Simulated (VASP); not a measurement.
## CdTe (strained wurtzite): one PBE single-point calculation in two programs

```
CELL_PARAMETERS angstrom
4.70362 0.00000 0.00000
-2.35181 4.07345 0.00000
0.00000 0.00000 7.50578
ATOMIC_POSITIONS crystal
Cd 0.33333 0.66667 0.99760
Cd 0.66667 0.33333 0.49760
Te 0.33333 0.66667 0.37740
Te 0.66667 0.33333 0.87740
```

Datasets and cutoffs are each program's own. VASP's cell holds 36 valence electrons and the unnamed code's 72. The unnamed code's stress includes a Pulay correction; VASP's doesn't.

Cutoffs: 520 eV in VASP, 420 eV in the unnamed code. k meshes: 6×6×4 and 6×6×4.

|  | VASP | unnamed code |
| --- | --- | --- |
| gap between bands v and c | 0.63 eV | 0.63 eV |
| least direct gap | 0.63 eV | 0.63 eV |
| pressure | 0.4 GPa | 0.3 GPa |

Band v is the last that the valence electrons fill when counted band by band, and c is the next. Levels in eV from the top of v, the unnamed code:

```
point    v−1      v     c   c+1
    Γ  -0.05   0.00  0.63  1.39
    M  -1.26  -0.74  2.36  2.63
    K  -1.77  -1.59  3.57  3.99
    A  -0.45  -0.45  1.84  1.84
    L  -1.23  -1.23  2.29  2.29
    H  -0.98  -0.98  2.95  2.95
```

VASP:

```
point    v−1      v     c   c+1
    Γ  -0.05   0.00  0.63  1.38
    M  -1.27  -0.75  2.35  2.63
    K  -1.77  -1.60  3.56  3.99
    A  -0.46  -0.46  1.83  1.83
    L  -1.23  -1.23  2.28  2.28
    H  -0.99  -0.99  2.94  2.94
```

Run time: the PBE single point behind this (4 atoms in its input) took 64 s on one MPI rank of Intel Xeon Platinum 8488C. Command: `mpirun -np 1 vasp_std`. The host was shared with other jobs.
